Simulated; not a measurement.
input.yaml

```yaml
crystal:
  lattice:
    - [2.4495216062, 1.4142319587, 4.1710813802]
    - [-2.4495216062, 1.4142319587, 4.1710813802]
    - [0.0, -2.8284639174, 4.1710813802]
  atoms:
    - { symbol: B, position: [0.0098385655, 0.6544402897, 0.0098385655] }
    - { symbol: B, position: [0.0098385655, 0.0098385655, 0.6544402897] }
    - { symbol: B, position: [0.6544402897, 0.0098385655, 0.0098385655] }
    - { symbol: B, position: [0.9901614345, 0.3455597103, 0.9901614345] }
    - { symbol: B, position: [0.3455597103, 0.9901614345, 0.9901614345] }
    - { symbol: B, position: [0.9901614345, 0.9901614345, 0.3455597103] }
    - { symbol: B, position: [0.2204860274, 0.6317957861, 0.2204860274] }
    - { symbol: B, position: [0.2204860274, 0.2204860274, 0.6317957861] }
    - { symbol: B, position: [0.6317957861, 0.2204860274, 0.2204860274] }
    - { symbol: B, position: [0.7795139726, 0.3682042139, 0.7795139726] }
    - { symbol: B, position: [0.3682042139, 0.7795139726, 0.7795139726] }
    - { symbol: B, position: [0.7795139726, 0.7795139726, 0.3682042139] }
hamiltonian:
  xc: r2scan
  pseudopotentials:
    kind: paw
    paw:
      B: "pseudopotentials/B.paw"
basis:
  ecutwfc: 500
  fft_grid_basis: typed
kpoints:
  mp_grid: { grid: [7, 7, 7], shift: [0, 0, 0] }
magnetization:
  spin_polarized: false
scf:
  occupations: { method: fermi_dirac, width: 0.05 }
```

and its output:

```
Engine: dft, x86_64-unknown-linux-gnu
Pseudopotentials: kind: paw
Pseudopotential: B, paw, valence charge 3, recommended cutoff 500 eV (meta_gga) 
Functional definition: r2SCAN
  parameter k0 = 0.174
  parameter k1 = 0.065
  parameter a1 = 4.9479
  exchange = r2scan_x(k0 = k0, k1 = k1, a1 = a1)
  correlation = r2scan_c
Crystal: 12 atoms, lattice volume = 86.697 Å³
Basis set: ecut = 500 eV, 2193 PW (Γ), exchange–correlation on 160×160×160 points (64 copies of the dense FFT grid, shifted against one another)
Bands: 30, of which v1, the nominal top of the filled ones, is band 18 counted from 1 (17 counted from 0)
Symmetry: 12 space group operations
Space group: R-3m (ITA 166), of the structure as read, at distance tolerance 4.4e-5 Å
k-points: 44 of 343
Non-local potential: B, projectors of the file, l = 0: 2, l = 1: 2, l = 2: 1
PAW form: soft (Blöchl's): semilocal exchange-correlation on the pseudo side does not see the compensation charge
PAW frozen core: B, regenerated for the run's functional (the file was generated under x = pbe(κ = 0.804, μ = 0.2195149727645171), c = pbe(β = 0.06672455060314922))
PAW one-centre angular grid: B, 302 points (default); XC on 160 Gauss nodes
Initial density: superposition of atomic densities (neutral atoms: chi_scale 0, normalization atom), corrected by the library's trained network
Initial wavefunctions: pseudopotential atomic-orbital guess
Functional: x = r2scan, c = r2scan; τ floored in thin density (d = 2e-4 eV/Å³)
SCF iter   1: F=—  HF=-1878.337124 eV  |F-HF|=—  |Δ(HF+E_count)|=         —  Δρ=8.44e-3  dr2=4.84e-2  dr2_τ=1.69e0  ethr=1.77e-3  ⟨swp⟩=7.4  Hψ=7195  notcnv=0  defer=100
SCF iter   2: F=—  HF=-1878.644533 eV  |F-HF|=—  |Δ(HF+E_count)|=   3.07e-1  Δρ=5.08e-3  dr2=1.16e-2  dr2_τ=2.87e-4  ethr=1.34e-4  ⟨swp⟩=2.7  Hψ=2894  notcnv=0  defer=227
SCF iter   3: F=—  HF=-1878.648723 eV  |F-HF|=—  |Δ(HF+E_count)|=   4.19e-3  Δρ=1.40e-3  dr2=3.33e-3  dr2_τ=1.67e-4  ethr=3.22e-5  ⟨swp⟩=2.0  Hψ=1816  notcnv=0  defer=139
automatic band count: iteration 3 solves 28 bands in place of 30: the levels show a gap, and the empty bands left out lie too high to hold charge; the band table lists the bands solved (type scf.n_extra_bands for more)
SCF iter   4: F=—  HF=-1878.648018 eV  |F-HF|=—  |Δ(HF+E_count)|=   7.05e-4  Δρ=2.61e-4  dr2=8.57e-5  dr2_τ=6.74e-6  ethr=9.26e-6  ⟨swp⟩=2.0  Hψ=1694  notcnv=0  defer=139
SCF iter   5: F=—  HF=-1878.648004 eV  |F-HF|=—  |Δ(HF+E_count)|=   1.40e-5  Δρ=9.51e-5  dr2=3.63e-6  dr2_τ=2.07e-7  ethr=2.38e-7  ⟨swp⟩=2.1  Hψ=1777  notcnv=0  defer=139
SCF iter   6: F=—  HF=-1878.648008 eV  |F-HF|=—  |Δ(HF+E_count)|=   4.46e-6  Δρ=1.56e-5  dr2=1.75e-7  dr2_τ=5.50e-9  ethr=1.01e-8  ⟨swp⟩=2.0  Hψ=1801  notcnv=0  defer=139
SCF iter   7: F=-1878.648008 eV  HF=-1878.648008 eV  |F-HF|=4.06e-9  |Δ(HF+E_count)|=   1.19e-7  Δρ=5.03e-6  dr2=1.36e-8  dr2_τ=5.43e-10  ethr=2.78e-10  ⟨swp⟩=2.5  Hψ=2233  notcnv=0
SCF 1 converged in 7 iterations: F = -1878.648008 eV  dr2 = 1.36e-8
SCF converged after 7 iterations
Free energy (F): -1878.648008 eV
Harris-Foulkes:  -1878.648008 eV  (|F-HF|=4.06e-9)
Internal energy: -1878.648008 eV  (E = F + TS)
E sigma→0 (E₀):  -1878.648008 eV
Fermi energy:    9.841212 eV
--- Per-component energies (eV) ---
  E_band       = 79.292505
  E_kinetic    = 596.939905
  E_local      = -366.790709  (includes V_loc(G=0)·N_el)
  E_nonlocal   = 133.123942
  E_hartree    = 112.517810
  E_xc         = -379.560298
  E_vxc        = -499.066478  (∫ρ·V_xc dr)
  E_paw        = -960.702969  (= ΣΔE_a)
  E_vpaw       = -33.563319  (= ΣTr[D̂ρ^β])
  E_aug_tail   = -0.000018  (compensation charges beyond the density's cutoff)
  E_vtau       = 23.612840  (kinetic-family band-sum trace: ∫τ·v_τ [+ j·A + Jᵃ·Aᵃ] dr)
  E_ewald      = -1013.954368
  E_core_change = -0.221305  (= ΣΔE_core)
  E_smearing   = -0.000000  (= −TS)
  E_closure    = 0.000000  (closes the sum)
  Σ components = -1878.648008   (vs F -1878.648008, Δ=0.00e0)
```

The run behind this (12 atoms in its input) took 1.6 s (wall time) on 8 threads (processor not recorded). The program was a development build.
